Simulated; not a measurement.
Molecular dynamics on a 1×1×1 supercell (4 atoms) of BiB2N (ordering on zincblende), relaxed with r2SCAN. Forces come from PBEsol in a PAW code: a Nosé-Hoover thermostat at fixed volume, 1300 K, steps of 1.5 fs. Spin polarisation is off, nuclei are classical, and the run is far too short for thermal averages. The structure comes from a prototype and may be hypothetical.

```yaml
crystal:
  lattice:
    - [1.6809859504, 0.970517691, 5.4868494801]
    - [-1.6809859504, 0.970517691, 5.4868494801]
    - [0.0, -1.941035382, 5.4868494801]
  atoms:
    - { symbol: "N", position: [0.0065991803, 0.0065991803, 0.0065991803] }
    - { symbol: Bi, position: [0.5008677135, 0.5008677135, 0.5008677135] }
    - { symbol: B, position: [0.6450402925, 0.6450402925, 0.6450402925] }
    - { symbol: B, position: [0.0974928138, 0.0974928138, 0.0974928138] }
kpoints:
  mp_grid: { grid: [4, 4, 4] }
hamiltonian:
  xc: pbesol
scf:
  occupations: { method: fermi_dirac, width: 0.112 }
md:
  ensemble: nvt_nose_hoover
  temperature: 1300
  timestep: 1.5
  n_steps: 40
  initial_velocities: maxwell_boltzmann
  seed: 3272
```

Command: `dft run input.yaml --threads 4 --pin off --max-ram 3686MiB --backend cpu --events-out ev --progress --plain --runs-dir out`.

Q: What wall time did it need on 4 threads of Arm Neoverse V2, with other jobs on the host, load about 0.7 per core, and how much host memory at the peak?

A: About 24 s, with a peak of 0.38 GiB.

```tsv
step	t (fs)	T (K)	free energy F from step 0 (meV/atom)	kinetic energy (meV/atom)	largest force (eV/Å)
0	0	1300	0.0	126.0	0.26
1	1.5	1226	7.2	118.8	1.30
2	3	1063	23.2	103.1	2.37
3	4.5	854	44.0	82.7	3.33
4	6	659	63.2	63.9	4.00
5	7.5	536	75.3	51.9	4.25
6	9	502	78.5	48.6	4.06
7	10.5	534	75.1	51.8	3.51
8	12	588	69.7	57.0	2.76
9	13.5	627	65.9	60.8	2.52
10	15	639	65.0	62.0	2.71
11	16.5	633	65.8	61.4	2.97
12	18	630	66.4	61.1	3.31
13	19.5	652	64.5	63.2	3.49
14	21	715	58.7	69.3	3.52
15	22.5	827	48.1	80.1	3.42
16	24	987	32.7	95.7	3.21
17	25.5	1192	13.2	115.5	2.92
18	27	1432	-9.7	138.8	2.57
19	28.5	1701	-35.3	164.9	2.18
20	30	1988	-62.7	192.7	1.84
21	31.5	2274	-90.2	220.5	1.96
22	33	2526	-114.3	244.8	1.94
23	34.5	2685	-129.9	260.3	1.75
24	36	2681	-129.6	259.9	2.07
25	37.5	2441	-106.5	236.6	2.99
26	39	1962	-59.0	190.2	5.38
27	40.5	1439	-5.6	139.5	7.88
28	42	1265	13.1	122.6	8.94
29	43.5	1646	-25.9	159.6	7.68
30	45	2313	-93.5	224.3	4.81
31	46.5	2823	-143.9	273.7	2.69
32	48	2962	-157.1	287.1	2.10
33	49.5	2746	-135.7	266.2	2.70
34	51	2278	-89.9	220.8	4.11
35	52.5	1682	-31.7	163.1	5.23
36	54	1092	26.0	105.9	6.09
37	55.5	638	70.5	61.9	6.64
38	57	423	91.6	41.0	6.80
39	58.5	492	84.7	47.7	6.49
40	60	807	53.2	78.2	5.59
```

The temperature starts at 1300 K, is lowest at step 38 (423 K, 57 fs) and ends at 807 K. The thermostat hasn't had time to restore it. The atoms start on their lattice sites with kinetic energy alone, so much of it first passes into potential energy. By the last step the atoms have moved 0.39 Å in the root mean square, the drift of the whole cell taken out, 0.57 Å at most.

Positions (Å) and forces (eV/Å) at step 40:
```
N    0.275   0.559   0.042     0.914  -1.287   1.272
Bi   0.007  -0.029   8.275    -0.892   0.512  -3.647
B   -0.184  -0.264  10.308    -2.429  -0.490   5.010
B   -0.300   0.101   1.409     2.406   1.264  -2.635
```
